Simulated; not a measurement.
Crystal: ZrAs.

```
CELL_PARAMETERS angstrom
2.94855 0.00000 0.00000
-1.47428 2.55352 0.00000
0.00000 0.00000 5.81008
ATOMIC_POSITIONS crystal
Zr 0.00000 0.00000 0.38863
As 0.00000 0.00000 0.98608
```

The cell was built by a generator and needn't be a form met in nature.

Program: an electronic-structure code. Alike in all runs: potentials or basis built-in PAW; cell as given; cutoff (eV) 420. Hardware: 2 threads of Arm Neoverse V1, with other jobs on the host.

Order these runs on this cell by their wall time, lowest first.
A. task single point; level PBE; spin off; k mesh 10 × 10 × 5; smearing gaussian 0.011 eV
B. task band structure; level PBE; spin SOC, no magnetisation; k mesh 7 × 7 × 4; smearing fermi-dirac 0.05 eV; points for each segment of the path 14
C. task band structure; level LDA; spin off; k mesh 10 × 10 × 5; smearing fermi-dirac 0.05 eV; points for each segment of the path 14

A (2.6 s), C (6.3 s), B (18 s).
